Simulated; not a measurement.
# Be2C: the cell at several levels of theory

How does the equilibrium cell of Be2C, database structure depend on the functional? It is relaxed with PBE, r2SCAN, PBEsol, LDA and HSE06.

Code: an electronic-structure code. PAW datasets, plane waves, zero pressure. No spin polarisation and no zero-point or thermal motion.

### 1 Starting point

The symmetry is Fm-3m (No. 225, cubic); a = 4.325 Å in the conventional setting, 6.74 Å³ an atom. Around Be lie 4 C at 1.87 Å; around C lie 8 Be at 1.87 Å.

Coordinates:

```cif
data_structure
_symmetry_space_group_name_H-M 'P 1'
_symmetry_Int_Tables_number 1
_cell_length_a 3.0579
_cell_length_b 3.0579
_cell_length_c 3.0579
_cell_angle_alpha 60.000
_cell_angle_beta 60.000
_cell_angle_gamma 60.000
_cell_volume 20.22
loop_
_atom_site_label
_atom_site_type_symbol
_atom_site_fract_x
_atom_site_fract_y
_atom_site_fract_z
_atom_site_occupancy
Be1 Be 0.75000 0.75000 0.75000 1
Be2 Be 0.25000 0.25000 0.25000 1
C1 C 0.00000 0.00000 0.00000 1
```

### 2 PBE: cell and atoms

Input file input.yaml:

```yaml
crystal:
  lattice:
    - [0.0, 2.1622559729, 2.1622559729]
    - [2.1622559729, 0.0, 2.1622559729]
    - [2.1622559729, 2.1622559729, 0.0]
  atoms:
    - { symbol: Be, position: [0.75, 0.75, 0.75] }
    - { symbol: Be, position: [0.25, 0.25, 0.25] }
    - { symbol: C, position: [0.0, 0.0, 0.0] }
kpoints:
  mp_grid: { grid: [10, 10, 10] }
hamiltonian:
  xc: pbe
scf:
  occupations: { method: fermi_dirac, width: 0.02 }
relax:
  f_tol: 0.005
  cell: {}
```

Command:

```bash
> dft run input.yaml --threads 2 --pin off --max-ram 2211MiB --backend cpu --events-out ev --progress --plain --runs-dir out
```

Further steps of the session: Relaxing with r2SCAN; Relaxation with PBEsol; Relaxing with LDA; Relaxing with HSE06.

**Question.** What will these runs give? Wanted: for each run, a; volume; space group; SCF geometries.

The runs gave:

| level | a (Å) | volume (Å³/atom) | space group | SCF geometries |
| --- | --- | --- | --- | --- |
| PBE | 4.328 | 6.758 | Fm-3m | 4 |
| r2SCAN | 4.321 | 6.723 | Fm-3m | 4 |
| PBEsol | 4.311 | 6.675 | Fm-3m | 4 |
| LDA | 4.268 | 6.480 | Fm-3m | 7 |
| HSE06 | 4.306 | 6.653 | Fm-3m | 4 |

In words: From the start to the first minimum the volume moved by +0.3 %. LDA gives the smallest cell and PBE the largest; they differ by 4.3 % in volume, a mean of 1.4 % in length. A measured a is 4.339 Å (a printed reference work, data compilation); the misses are PBE -0.2 %, r2SCAN -0.4 %, PBEsol -0.7 %, LDA -1.6 %, HSE06 -0.8 %. The calculation is for a static lattice, without the thermal expansion and zero-point motion that a measured cell holds. The meshes differ: PBE 10×10×10, r2SCAN 10×10×10, PBEsol 10×10×10, LDA 10×10×10, HSE06 6×6×6.

**Sources of the measured values.**

From a printed reference work, data compilation, for a bulk crystal of Be2C: lattice constant a 4.339 Å.

Wall times with 3 atoms in the input: PBE relaxation, 1.4 s; PBEsol relaxation, 1.7 s; LDA relaxation, 2.7 s; r2SCAN relaxation, 2.8 s; HSE06 relaxation, 14 s. They ran on 2 threads of Arm Neoverse V1. This isn't a like-for-like benchmark. The hosts were shared, and the program was a development build.
